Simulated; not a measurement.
**NiCl2, rutile type: one geometry, two states**

An SCF can end in more than one state. Here NiCl2, rutile type, a known structure type filled with other elements, at an estimated volume, is run from each state found earlier: which lies lowest, and what else changes?

Program: an electronic-structure code. Level of theory: DFT, PBE, with U_eff = 2.31 eV on Ni d, plane waves, PAW. These are calculated values, not measurements.

## 1. The cell

The structure is tetragonal, space group P4_2/mnm (No. 136). The conventional cell has a = 5.589 Å, b = 5.589 Å, c = 3.674 Å, α = 90.00°, β = 90.00°, γ = 90.00°. Around Ni (site symmetry mmm) lie 6 Cl at 2.40 Å. Around Cl (site symmetry m2m) lie 3 Ni at 2.40 Å.

In its conventional cell, by symmetry (the run takes the cell typed in the input):

```cif
data_structure
_symmetry_space_group_name_H-M 'P4_2/mnm'
_symmetry_Int_Tables_number 136
_cell_length_a 5.5889
_cell_length_b 5.5889
_cell_length_c 3.6739
_cell_angle_alpha 90.000
_cell_angle_beta 90.000
_cell_angle_gamma 90.000
_cell_volume 114.76
loop_
_atom_site_label
_atom_site_type_symbol
_atom_site_symmetry_multiplicity
_atom_site_Wyckoff_symbol
_atom_site_fract_x
_atom_site_fract_y
_atom_site_fract_z
_atom_site_occupancy
Ni1 Ni 2 a 0.00000 0.00000 0.00000 1
Cl1 Cl 4 f 0.30400 0.30400 0.00000 1
```

The states: A, Ni1 down, Ni2 up (collinear spin); B, Ni1 up, Ni2 up (collinear spin). Each run reads its own saved solution as saved_state.

## 2. Run from state A

Contents of input.yaml:

```yaml
crystal:
  lattice:
    - [5.58888423, 0.0, 0.0]
    - [0.0, 5.58888423, 0.0]
    - [0.0, 0.0, 3.67386242]
  atoms:
    - { symbol: Ni, position: [0.0, 0.0, 0.0], spin: 2.0 }
    - { symbol: Ni, position: [0.5, 0.5, 0.5], spin: 2.0 }
    - { symbol: Cl, position: [0.304, 0.304, 0.0] }
    - { symbol: Cl, position: [0.696, 0.696, 0.0] }
    - { symbol: Cl, position: [0.804, 0.196, 0.5] }
    - { symbol: Cl, position: [0.196, 0.804, 0.5] }
  symmetry: { detect: false, time_reversal: true }
kpoints:
  mp_grid: { grid: [4, 4, 6], shift: [0, 0, 0] }
  band_path:
    path:
      - [0.0, 0.0, 0.0]
      - [0.0, 0.5, 0.0]
      - [0.5, 0.5, 0.0]
      - [0.0, 0.0, 0.0]
      - [0.0, 0.0, 0.5]
      - [0.0, 0.5, 0.5]
      - [0.5, 0.5, 0.5]
      - [0.0, 0.0, 0.5]
      - [0.0, 0.5, 0.0]
      - [0.0, 0.5, 0.5]
      - [0.5, 0.5, 0.0]
    npoints: 6
magnetization:
  spin_polarized: true
scf:
  occupations: { method: fermi_dirac, width: 0.0212 }
  lower_state_search: "off"
  max_iter: 200
hamiltonian:
  pseudopotentials: { kind: paw }
  xc: pbe
  hubbard:
    projectors: all-electron-ortho-atomic
    sites: [{ species: Ni, l: d, u_eff: 2.31 }]
basis:
  ecutwfc: 420
  fft_grid_basis: typed
output:
  forces: true
  stress: true
  eigenvalues: true
  bader: true
  populations: true
  elf: true
  write_potential: true
  volumetric_format: npy
  dos:
    e_range: [-12, 8]
    de: 0.05
    projected: { site_lists: { Cl: [Cl], Ni: [Ni] } }
checkpoint:
  read: saved_state
```

## 4. Run from state B

input.yaml: that of step 2 with these lines changed.

```diff
@@ -12,19 +12,4 @@
     - { symbol: Cl, position: [0.196, 0.804, 0.5] }
-  symmetry: { detect: false, time_reversal: true }
 kpoints:
   mp_grid: { grid: [4, 4, 6], shift: [0, 0, 0] }
-  band_path:
-    path:
-      - [0.0, 0.0, 0.0]
-      - [0.0, 0.5, 0.0]
-      - [0.5, 0.5, 0.0]
-      - [0.0, 0.0, 0.0]
-      - [0.0, 0.0, 0.5]
-      - [0.0, 0.5, 0.5]
-      - [0.5, 0.5, 0.5]
-      - [0.0, 0.0, 0.5]
-      - [0.0, 0.5, 0.0]
-      - [0.0, 0.5, 0.5]
-      - [0.5, 0.5, 0.0]
-    npoints: 6
 magnetization:
```

(Steps that only read results are left out.)

What does the calculation give? Wanted: for each run, free energy; largest site moment; size of the net moment; gap; pressure; largest force.

As calculated:

| state | free energy (meV/atom) | largest site moment (μB) | size of the net moment (μB/cell) | gap (eV) | pressure (GPa) | largest force (eV/Å) | SCF cycles |
| --- | --- | --- | --- | --- | --- | --- | --- |
| A | 0.0 | 1.50 | 0.00 | 1.47 | 1.3 | 0.01 | 14 |
| B | 31.8 | 1.60 | 4.00 | 0.87 | 2.1 | 0.01 | 12 |

What this shows: State A wins by 31.8 meV per atom over B. At the same volume their pressures differ by 0.8 GPa. Every run converged, so convergence alone does not show that a state is the lowest.

Keep in mind: gaps of Fe, Co and Ni magnets come out low on these datasets.

Of two timed runs behind this (inputs of 6 atoms), the shorter took 65 s of wall time and the longer 2.4 min, on one thread (processor not recorded). The program was a development build.
